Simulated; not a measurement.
# ZnCo₂O₄: input and output

input.yaml

```yaml
crystal:
  lattice:
    - [0.0, 4.15050406, 4.15050406]
    - [4.15050406, 0.0, 4.15050406]
    - [4.15050406, 4.15050406, 0.0]
  atoms:
    - { symbol: Zn, position: [0.125, 0.125, 0.125] }
    - { symbol: Zn, position: [0.875, 0.875, 0.875] }
    - { symbol: Co, position: [0.5, 0.5, 0.5] }
    - { symbol: Co, position: [0.0, 0.5, 0.5] }
    - { symbol: Co, position: [0.5, 0.5, 0.0] }
    - { symbol: Co, position: [0.5, 0.0, 0.5] }
    - { symbol: O, position: [0.2613, 0.2613, 0.2613] }
    - { symbol: O, position: [0.2839, 0.7387, 0.7387] }
    - { symbol: O, position: [0.2613, 0.2613, 0.7161] }
    - { symbol: O, position: [0.7387, 0.2839, 0.7387] }
    - { symbol: O, position: [0.7161, 0.2613, 0.2613] }
    - { symbol: O, position: [0.7387, 0.7387, 0.7387] }
    - { symbol: O, position: [0.2613, 0.7161, 0.2613] }
    - { symbol: O, position: [0.7387, 0.7387, 0.2839] }
kpoints:
  mp_grid: { grid: [5, 5, 5], shift: [0, 0, 0] }
  band_path:
    path:
      - [0.0, 0.0, 0.0]
      - [0.5, 0.0, 0.5]
      - [0.625, 0.25, 0.625]
      - [0.375, 0.375, 0.75]
      - [0.0, 0.0, 0.0]
      - [0.5, 0.5, 0.5]
      - [0.5, 0.25, 0.75]
      - [0.5, 0.0, 0.5]
    npoints: 8
magnetization:
  spin_polarized: true
scf:
  occupations: { method: fermi_dirac }
  lower_state_search: "off"
  max_iter: 200
hamiltonian:
  pseudopotentials: { kind: paw }
  xc: pbe
basis:
  ecutwfc: 420
  fft_grid_basis: typed
output:
  forces: true
  stress: true
  eigenvalues: true
  bader: true
  populations: true
  elf: true
  write_potential: true
  volumetric_format: npy
  dos:
    e_range: [-12, 8]
    de: 0.05
    projected: { site_lists: { Co: [Co], O: [O], Zn: [Zn] } }
checkpoint:
  read: saved_state
```

The run starts from an earlier solution of this cell. The state carries no moments; the state need not be the lowest.

Parts of the output:

```
band count auto-derived: 90 (N_el = 140.0; filled up to band 70; 84 by the electrons, moments and atoms)
Pseudopotentials: kind: paw
Pseudopotential: Zn, paw, valence charge 12, recommended cutoff 420 eV (normal), Zn.paw
Pseudopotential: Co, paw, valence charge 17, recommended cutoff 420 eV (normal), Co.paw
Pseudopotential: O, paw, valence charge 6, recommended cutoff 420 eV (normal), O.paw
Functional definition: PBE
  exchange = pbe_x(kappa = kappa, mu = beta*pi^2/3)
  correlation = pbe_c(beta = beta)
Crystal: 14 atoms, lattice volume = 142.999 Å³
Basis set: ecut = 420 eV, 2741 PW (Γ), exchange–correlation on 80×80×80 points (8 copies of the dense FFT grid, shifted against one another)
Bands: 90, of which v1, the nominal top of the filled ones, is band 70 counted from 1 (69 counted from 0)
Symmetry: 48 space group operations
Space group: Fd-3m (ITA 227), of the structure as read, at distance tolerance 5.2e-5 Å
k-points: 10 of 125
Initial density: read from a saved state, or passed on in memory by an earlier SCF of this step, an earlier step, the calling program or the single point that the run made first
Functional: x = pbe(κ = 0.804, μ = 0.2195), c = pbe(β = 0.0667)
SCF iter   1: F=—  Δρ=1.91e-2  dr2=1.25e-1  dr2_m=0.00e0  M=0.000 μB ∫|m|=0.000 μB
SCF iter   2: F=—  Δρ=1.35e-2  dr2=6.15e-2  dr2_m=0.00e0  M=0.000 μB ∫|m|=0.000 μB
SCF iter   3: F=—  Δρ=5.80e-3  dr2=1.00e-1  dr2_m=0.00e0  M=0.000 μB ∫|m|=0.000 μB
SCF iter   4: F=—  Δρ=3.44e-4  dr2=1.74e-4  dr2_m=0.00e0  M=0.000 μB ∫|m|=0.000 μB  defer=6
SCF iter   5: F=—  Δρ=1.81e-4  dr2=6.68e-5  dr2_m=0.00e0  M=0.000 μB ∫|m|=0.000 μB  defer=6
SCF iter   6: F=—  Δρ=5.72e-5  dr2=1.15e-5  dr2_m=0.00e0  M=0.000 μB ∫|m|=0.000 μB  defer=6
SCF iter   7: F=—  Δρ=2.15e-5  dr2=2.62e-6  dr2_m=0.00e0  M=0.000 μB ∫|m|=0.000 μB  defer=6
SCF iter   8: F=—  Δρ=1.41e-5  dr2=9.38e-7  dr2_m=0.00e0  M=0.000 μB ∫|m|=0.000 μB  defer=6
SCF iter   9: F=—  Δρ=4.58e-6  dr2=1.29e-7  dr2_m=0.00e0  M=0.000 μB ∫|m|=0.000 μB  defer=6
SCF iter  10: F=-31678.6644 eV  Δρ=3.32e-6  dr2=4.72e-8  dr2_m=0.00e0  M=0.000 μB ∫|m|=0.000 μB
Magnetization: 0.0000 μB (70.0000 up, 70.0000 down)
Absolute magnetization: 0.0000 μB (∫|ρ↑−ρ↓|)
Spin contamination: 0.0000 ħ² per cell (⟨S²⟩ above its minimum at these occupations)
Per-site moments (μB) at R_I (Å): [(0.0, 0.8084), (0.0, 0.8084), (0.0, 0.8192), (0.0, 0.8192), (0.0, 0.8192), (0.0, 0.8192), (0.0, 0.8084), (0.0, 0.8084), (0.0, 0.8084), (0.0, 0.8084), (0.0, 0.8084), (0.0, 0.8084), (0.0, 0.8084), (0.0, 0.8084)]
Free energy (F): -31678.6644 eV
Harris-Foulkes:  -31678.6644 eV  (|F-HF|=5.46e-9)
Internal energy: -31678.6361 eV  (E = F + TS)
E sigma→0 (E₀):  -31678.6503 eV
Entropy (-TS):   -0.0283 eV (-2.025 meV/atom)
Fermi energy:    10.5892 eV
--- Forces (eV/Å), atoms counted from 1 ---
  atom   1  Zn     0.0000     0.0000     0.0000
  atom   2  Zn     0.0000     0.0000     0.0000
  atom   3  Co     0.0000     0.0000     0.0000
  atom   4  Co     0.0000     0.0000     0.0000
  atom   5  Co     0.0000     0.0000     0.0000
  atom   6  Co     0.0000     0.0000     0.0000
  atom   7  O      0.8175     0.8175     0.8175
  atom   8  O     -0.8175     0.8175     0.8175
  atom   9  O     -0.8175    -0.8175     0.8175
  atom  10  O      0.8175    -0.8175     0.8175
  atom  11  O      0.8175    -0.8175    -0.8175
  atom  12  O     -0.8175    -0.8175    -0.8175
  atom  13  O     -0.8175     0.8175    -0.8175
  atom  14  O      0.8175     0.8175    -0.8175
--- Stress (GPa, compression-positive) ---
      -11.6784       0.0000       0.0000
        0.0000     -11.6784       0.0000
        0.0000       0.0000     -11.6784
  P = ⅓ Tr σ = -11.6784 GPa (-116.784 kbar)
--- Löwdin populations: 14 sites ---
  site symbol       q [e]    m [muB]
     0     Zn     10.5149     0.0000
     1     Zn     10.5149     0.0000
     2     Co     15.9248     0.0000
     3     Co     15.9248     0.0000
     4     Co     15.9248     0.0000
     5     Co     15.9248     0.0000
     6      O      6.8262     0.0000
     7      O      6.8262     0.0000
     8      O      6.8262     0.0000
     9      O      6.8262     0.0000
    10      O      6.8262     0.0000
    11      O      6.8262     0.0000
    12      O      6.8262     0.0000
    13      O      6.8262     0.0000
  spilling = 0.0047 (of n_electrons = 140.0000)
```

Absolute energies hang on the potentials; compare differences alone.

Origin: a known structure type with other elements, at an estimated volume, so it need not be a known compound. Caveats: the input typed no starting moments.

The run behind this (14 atoms in its input) took 64 s of wall time on 2 threads (processor not recorded). The program was a development build.
